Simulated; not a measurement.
Level of theory: DFT PBE, scalar-relativistic, plane waves, PAW. Each cell gets a short relaxation within its symmetry: 420 eV, a coarse mesh through Γ, smearing of 0.2 eV, at most 16 steps to 0.08 eV/Å and 0.8 GPa. Magnetic atoms start with parallel moments. Energies are free energies per atom, good to about 0.1 eV/atom between metallic cells, end volumes are rough, and groups of ends are read at 0.1 Å.

Two trial cells of MnC₆, not yet relaxed:

Cell 1.

```cif
data_structure
_symmetry_space_group_name_H-M 'P6/mmm'
_symmetry_Int_Tables_number 191
_cell_length_a 4.2658
_cell_length_b 4.2658
_cell_length_c 4.6129
_cell_angle_alpha 90.000
_cell_angle_beta 90.000
_cell_angle_gamma 120.000
_cell_volume 72.69
loop_
_atom_site_label
_atom_site_type_symbol
_atom_site_symmetry_multiplicity
_atom_site_Wyckoff_symbol
_atom_site_fract_x
_atom_site_fract_y
_atom_site_fract_z
_atom_site_occupancy
Mn1 Mn 1 a 0.00000 0.00000 0.00000 1
C1 C 6 k 0.33290 0.00000 0.50000 1
```

Cell 2.

```cif
data_structure
_symmetry_space_group_name_H-M 'P6/mmm'
_symmetry_Int_Tables_number 191
_cell_length_a 5.0554
_cell_length_b 5.0554
_cell_length_c 4.5472
_cell_angle_alpha 90.000
_cell_angle_beta 90.000
_cell_angle_gamma 120.000
_cell_volume 100.64
loop_
_atom_site_label
_atom_site_type_symbol
_atom_site_symmetry_multiplicity
_atom_site_Wyckoff_symbol
_atom_site_fract_x
_atom_site_fract_y
_atom_site_fract_z
_atom_site_occupancy
Mn1 Mn 1 b 0.00000 0.00000 0.50000 1
C1 C 3 g 0.50000 0.00000 0.50000 1
C2 C 2 d 0.33333 0.66667 0.50000 1
C3 C 1 a 0.00000 0.00000 0.00000 1
```

Question: Compare their energies before and after the relaxation.

Answer: As given, cell 1 is lower by 1.41 eV/atom. Relaxed, cell 1 is lower by 1.15 eV/atom, so the order holds. Cell 1 goes from P6/mmm at 10.4 Å³/atom to P6/mmm at 8.6 Å³/atom and gains 0.09 eV/atom. Cell 2 goes from P6/mmm at 14.4 Å³/atom to P6/mmm at 10.5 Å³/atom and gains 0.35 eV/atom. The closest pair in cell 1 goes from C–C at 1.42 Å to C–C at 1.44 Å. The closest pair in cell 2 goes from C–C at 1.46 Å to C–C at 1.39 Å. At the end: counting C atoms around Mn (those within 1.25 times the shortest such distance or 1.15 times the sum of covalent radii, 1.27 where that leaves under three; a plus sign parts nearer from farther groups), cell 1 has Mn 12 and cell 2 has Mn 2+6. Cell 1 and cell 2 both hold C–C nets.

Other magnetic orders may lie lower.

Of two of the runs behind this (PBE cell relaxation; inputs of 7 atoms), the shorter took 16 s of wall time and the longer 26 s, on one thread of Intel Xeon 6975P-C (Granite Rapids). Launch command: `dft run input.yaml --threads 1 --pin off --max-ram 2560MiB --backend cpu --events-out ev --progress --plain --runs-dir out`. The hosts were shared, and the program was a development build.
